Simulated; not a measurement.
Cu Kα1 powder pattern (kinematic, no thermal factors).
2θ (°) (relative intensity): 17.59 (24), 20.59 (5), 22.99 (100), 30.88 (45), 34.51 (69), 35.60 (21), 35.76 (2), 38.99 (19), 40.52 (1), 41.88 (21), 46.98 (14), 50.43 (46), 52.48 (11), 54.59 (1), 55.35 (18), 59.58 (14), 61.83 (12), 64.34 (6), 64.83 (4), 65.04 (5), 66.21 (4), 72.78 (8), 73.44 (15), 75.11 (8), 75.39 (2), 75.56 (3), 75.76 (3), 77.49 (7), 81.12 (6), 83.74 (11), 85.63 (10), 85.98 (5), 87.05 (2), 87.67 (3)

The pattern is computed from a structure relaxed with DFT PBE, scalar-relativistic, plane waves, PAW, and for the lanthanide a 4f-in-core norm-conserving potential. No spin polarisation. Its elements are Al, Se, Sm.

Question: Give the structure.

Answer: SmAl2Se.
Space group R-3m:H (No. 166). a = 5.194 Å, b = 5.194 Å, c = 15.117 Å, α = 90.00°, β = 90.00°, γ = 120.00°
```json
{"atom": "Sm", "site": "3a", "symmetry": "-3m", "x": "0.0000", "y": "0.0000", "z": "0.0000"}
{"atom": "Al", "site": "6c", "symmetry": "3m", "x": "0.6667", "y": "0.3333", "z": "0.9969"}
{"atom": "Se", "site": "3b", "symmetry": "-3m", "x": "0.6667", "y": "0.3333", "z": "0.8333"}
```

A pattern alone doesn't exclude other cells with like lines; this is the one computed.

Another cell of SmAl2Se relaxed alike, in P4/mmm, lies 0.32 eV/atom lower, so this cell isn't the stable form at this level.

The structure comes from a generated guess; another structure or a mixture of phases may lie lower.

The lanthanide is trivalent by construction, without f bands, f moments or other valences.

Wall time of the runs with 4 atoms in the input, where recorded: PBE single point, 2.2 min; PBE cell relaxation (2 runs), 2.1 to 3.1 min each. They ran on one thread of Arm Neoverse V2. Launch command: `dft run input.yaml --threads 1 --pin off --max-ram 2560MiB --backend cpu --events-out ev --progress --plain --runs-dir out`. Each time covers all that its run computed. The hosts were shared with other jobs. The program was a development build.
